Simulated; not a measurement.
## Two states of CaCrF₆

```
Cr Ca F
1.0
     2.70424    4.67844    0.00237
    -2.71360    4.68384    0.00759
    -0.00150   -3.11567    4.78249
Cr Ca F
1 1 6
Direct
  0.00569 0.99348 0.95758
  0.48561 0.53877 0.48262
  0.21147 0.59647 0.75348
  0.94207 0.21939 0.79928
  0.62741 0.95548 0.78693
  0.78229 0.34995 0.20549
  0.11597 0.79850 0.27328
  0.37707 0.09527 0.26522
```

The numbers come from plane-wave PAW DFT: r2SCAN, with U_eff = 2.47 eV on Cr d (all-electron-ortho-atomic projectors), 500 eV, 4×4×4 (shifted by 0.5, 0.5, 0.5 steps) k points, gaussian occupations (width 0.0472 eV). Nothing was relaxed.

State A: no moments (no spin polarisation). State B: Cr1 up (collinear spin).

Which state is lower, and how do they differ?

State B is lower by 260.4 meV an atom at zero smearing.

| state | free energy (meV/atom) | largest moment in a small sphere (μB) | net moment (μB/cell) | gap on mesh (eV) | pressure (GPa) | largest force (eV/Å) |
| --- | --- | --- | --- | --- | --- | --- |
| A | 260.4 | 0.00 | 0.00 | 0.86 | -7.4 | 4.34 |
| B | 0.0 | 1.59 | 2.00 | 1.35 | -6.6 | 5.66 |

Origin: a strained cell with displaced atoms, so it need not be a known compound. Caveats: an odd or shifted mesh can miss the band edges, so this level's true gap may be smaller; atoms or cell far from equilibrium.

Cost: of two timed runs behind this (inputs of 8 atoms), the shorter needed 2.4 min of wall time and the longer 2.9 min, on one thread (processor not recorded). Launch command: `dft run input.yaml --threads 1 --pin off --max-ram 2560MiB --backend cpu --events-out ev --progress --plain --runs-dir out`. The program was a development build.
